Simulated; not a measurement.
A first try at a ranking of structure types by relaxed energy of Rh on several prototypes, using the program, Python API.

`prototypes_rh.py`:
```python
"""Structural preference of Rh among simple prototypes."""

import csv
import warnings

import dft as az
import numpy as np

CUTOFF = 470
SCF_TOL = 1e-10
K_SPACING = 0.15
OCCUPATIONS = "fermi_dirac"
SMEARING_WIDTH = 0.05


def sc(A, a):
    return (
        az.Lattice.cubic(a)
        .space_group(221)
        .atom(A, (0, 0, 0))
    )


def diamond(first, a):
    return (
        az.Lattice.fcc(a)
        .space_group(227, origin_choice=1)
        .atom(first, (0, 0, 0))
        .primitive()
    )


def fcc(first, a):
    return (
        az.Lattice.fcc(a)
        .space_group(225)
        .atom(first, (0, 0, 0))
        .primitive()
    )


def bcc(first, a):
    return (
        az.Lattice.bcc(a)
        .space_group(229)
        .atom(first, (0, 0, 0))
        .primitive()
    )


def compute(name, crystal):
    calc = crystal.calculation()
    calc = calc.functional(az.Functional.LDA)
    calc = calc.basis(CUTOFF)
    calc = calc.scf(tolerance=SCF_TOL)
    calc = calc.kpoints(spacing=K_SPACING)
    calc = calc.occupations(OCCUPATIONS, width=SMEARING_WIDTH)
    calc = calc.stress()
    calc = calc.band_table()
    calc = calc.relax(force_tolerance=0.02, max_steps=30, cell=True)
    return calc.run()


def volume_per_atom(outcome):
    return abs(np.linalg.det(outcome.lattice.cell_ang)) / len(outcome.lattice.sites)


def pressure_gpa(outcome):
    return float(np.trace(outcome.report["stress_gpa"]) / 3)

# starting lattice constants are rough guesses; the relaxation finds the rest
warnings.simplefilter("ignore")

phases = {}
phases["sc"] = sc("Rh", 2.47)
phases["diamond"] = diamond("Rh", 5.22)
phases["fcc"] = fcc("Rh", 3.8)
phases["bcc"] = bcc("Rh", 3.01)

done = {}
for name, crystal in phases.items():
    done[name] = compute(name, crystal)
    print(f"{name}: {done[name].report['energy_sigma0_ev']:.4f} eV, {len(done[name].lattice.sites)} atoms")

energy = {name: o.report["energy_sigma0_ev"] for name, o in done.items()}
lowest = min(energy.values())
rows = [(name, len(o.lattice.sites), 1000 * (energy[name] - lowest), volume_per_atom(o), pressure_gpa(o)) for name, o in done.items()]
rows.sort(key=lambda row: row[2])
with open("prototypes.csv", "w", newline="") as handle:
    writer = csv.writer(handle)
    writer.writerow(["phase", "atoms", "dE (meV/atom)", "V (A^3/atom)", "P (GPa)"])
    writer.writerows([round(v, 4) if isinstance(v, float) else v for v in row] for row in rows)
print(open("prototypes.csv").read())
```

```console
$ python prototypes_rh.py
sc: -6277.7542 eV, 1 atoms
diamond: -12554.6528 eV, 2 atoms
fcc: -6278.6509 eV, 1 atoms
bcc: -6278.2472 eV, 1 atoms
phase,atoms,dE (meV/atom),V (A^3/atom),P (GPa)
diamond,2,0.0,19.5583,-0.0012
fcc,1,6276001.8463,13.2238,-0.0063
bcc,1,6276405.6134,13.587,-0.0064
sc,1,6276898.5504,15.2428,-0.0234
```

The script ran to its end, but the result can't be trusted. Why?

The fault: energies of cells with unlike numbers of atoms are compared without dividing by the count. The change:

```diff
--- before
+++ after
@@ -84,3 +84,3 @@
 
-energy = {name: o.report["energy_sigma0_ev"] for name, o in done.items()}
+energy = {name: o.report["energy_sigma0_ev"] / len(o.lattice.sites) for name, o in done.items()}
 lowest = min(energy.values())
```

With that change:

Output of `python prototypes_rh.py`:
```text
sc: -6277.7542 eV, 1 atoms
diamond: -12554.6528 eV, 2 atoms
fcc: -6278.6509 eV, 1 atoms
bcc: -6278.2472 eV, 1 atoms
phase,atoms,dE (meV/atom),V (A^3/atom),P (GPa)
fcc,1,0.0,13.2238,-0.0063
bcc,1,403.7671,13.587,-0.0064
sc,1,896.7041,15.2428,-0.0234
diamond,2,1324.5451,19.5583,-0.0012
```

Reading the output:
- Absolute energies stand on the zero of these potentials, so only differences at equal settings mean something.
- The run is spin-unpolarised.
- Pressure is positive in compression.
- The cells are built on prototypes, so most aren't the phase found in nature. Rows bear the name of their start, and a relaxation keeps or raises the symmetry. Differences under 10 to 15 meV an atom lie within the error of mesh and functional.
- Timing: 53 s on 1 thread of Arm Neoverse V2, on a shared host, peak memory 0.46 GiB.
